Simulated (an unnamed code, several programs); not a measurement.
Cs2AgSbBr6 (elpasolite), relaxed with r2SCAN in the unnamed code (plane waves, PAW): the symmetry is Fm-3m (No. 225, cubic); conventional cell a = 11.242 Å, 35.52 Å³ an atom. Cs has 12 Br at 3.97 Å; Ag has 6 Br at 2.82 Å; Sb has 6 Br at 2.80 Å; Br has 1 Sb at 2.80 Å and 1 Ag at 2.82 Å and 4 Cs at 3.97 Å. The cell was then scaled with its shape and fractional coordinates held, which makes it stiffer than a relaxed compression. (Calculated; spin-unpolarised; the phase may be known or hypothetical.)

```csv
V (Å³/atom),E (meV/atom)
33.388,12.43
34.453,2.90
35.519,0.00
37.650,9.93
```

Question: Pass a cubic E = c₀ + c₁u + c₂u² + c₃u³, with u = V − 35.253 Å³, through these points.

Answer: c₀ = 0.16, c₁ = -1.273, c₂ = 2.577, c₃ = -0.1441 (meV and Å³).

Question: Where is the minimum, and what bulk modulus follows?

Answer: dE/du = 0 at u = +0.252, so V₀ = 35.51 Å³. B = V₀ d²E/dV² = 35.51 × (2c₂ + 6c₃u) = 35.51 × 4.936 = 175 meV/Å³, and 1 meV/Å³ is 0.16022 GPa: 28 GPa. A third-order Birch-Murnaghan fit to all five points gives 35.51 Å³ and 28 GPa.

Question: Predict the energy and the pressure at the withheld volume, 36.584 Å³.

Answer: With u = +1.331: E ≈ 2.69 meV and P = −dE/dV ≈ -0.77 GPa. The run gives 2.64 meV and, from its stress, -0.77 GPa.

Time and hardware: 5 of the runs behind this (r2SCAN single point; inputs of 10 atoms) needed 12 to 13 s of wall time each (median 12 s), on 2 threads of Arm Neoverse V2. Launch command: `dft run input.yaml --threads 2 --pin off --max-ram 3686MiB --backend cpu --events-out ev --progress --plain --runs-dir out`. The hosts were shared, and the unnamed code was a development build.
